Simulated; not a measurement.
**WO₃ under strain: Coordination and ¹⁷O quadrupole coupling**

Cell: a computed structure from the Materials Project (it need not be an observed phase), relaxed with PBE at fixed cell and then changed (z stretched by 4 %).

```
CELL_PARAMETERS angstrom
5.23658 0.00000 0.00000
0.00000 5.23658 0.00000
0.00000 0.00000 8.21512
ATOMIC_POSITIONS crystal
W 0.00000 0.50000 0.21609
W 0.00000 0.50000 0.71609
W 0.50000 0.00000 0.28391
W 0.50000 0.00000 0.78391
O 0.29825 0.29825 0.75000
O 0.79825 0.79825 0.25000
O 0.29825 0.70175 0.25000
O 0.20175 0.20175 0.25000
O 0.79825 0.20175 0.75000
O 0.70175 0.70175 0.75000
O 0.20175 0.79825 0.75000
O 0.70175 0.29825 0.25000
O 0.00000 0.50000 0.99378
O 0.50000 0.00000 0.50622
O 0.00000 0.50000 0.49378
O 0.50000 0.00000 0.00622
```

Sites (sets of like atoms) are named by element and the number of their first atom in this list.

Computed with an electronic-structure code: DFT, PBE, plane waves and PAW, scalar-relativistic, 420 eV cutoff, Γ-centred 4×4×3 k-points, Fermi–Dirac smearing 0.02 eV.

Q(¹⁷O) = -25.58 mb.

Question: Rank these O sites by |C_Q|, smallest first.
A. O13: 2 W at 1.83–2.28 Å, angle 180°
B. O5: 2 W at 1.91 Å, angle 158°

Answer: A (2.03 MHz, η = 0.00), B (2.83 MHz, η = 0.32).

An axis of threefold or higher order runs through O13, so V_zz lies along it and η is zero. Like point charges on the first shell alone (each adding as 1/d³) would give the same order.

Without spin–orbit coupling the gradients at and beside W can be off by some per cent, at some sites by more. At this changed cell the PBE pressure is -5 GPa. The atoms aren't relaxed in the changed cell (largest force 2.2 eV/Å).

The run behind this (16 atoms in its input) took 35 s on one thread of Arm Neoverse N1. Command: `dft run input.yaml --threads 1 --pin off --max-ram 3072MiB --backend cpu --events-out ev --progress --plain --runs-dir out`. The host was shared, and the program was a development build.
